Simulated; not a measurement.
Suppose ScAl₂ takes space group P-3m1 (No. 164), with Sc on 1a; Al on 2d.

Method: DFT PBE, scalar-relativistic, plane waves, PAW. Cutoff 420 eV, Γ-centred mesh, Gaussian smearing, no spin polarisation.

Formation energies are uncorrected and refer to the elements' standard structures at the same level.

Task: Which cell and coordinates does it relax to?

Result:

Space group P-3m1 (No. 164). a = 3.059 Å, b = 3.059 Å, c = 7.136 Å, α = 90.00°, β = 90.00°, γ = 120.00°
| atom | site | symmetry | x | y | z |
| --- | --- | --- | --- | --- | --- |
| Sc | 1a | -3m. | 0.0000 | 0.0000 | 0.0000 |
| Al | 2d | 3m. | 0.3333 | 0.6667 | 0.6570 |

Around Sc lie 6 Al at 3.02 Å and 6 Sc at 3.06 Å; around Al lie 3 Al at 2.85 Å, 3 Sc at 3.02 Å and 6 Al at 3.06 Å. Another local minimum with the same sites may exist.

Task: Where does its energy lie, and is it a metal?

Result: The formation energy is −0.07 eV/atom and the gap on the 18×18×8 mesh of the 3-atom cell is 0 eV (a metal). A negative formation energy is needed for stability but isn't enough: competing phases decide.

The last run used Gaussian smearing of 0.10 eV. A later test with randomly moved atoms led to a structure 108 meV/atom lower, so this end is a saddle point or a shallow minimum.

Wall-clock times with 3 atoms in the input, where recorded: PBE single point (2 runs), 0.63 to 2.6 s each; PBE cell relaxation (2 runs), 11 to 21 s each. They ran on one thread of Intel Xeon 6975P-C (Granite Rapids). Each time covers all that its run computed. The hosts were shared, and the program was a development build.
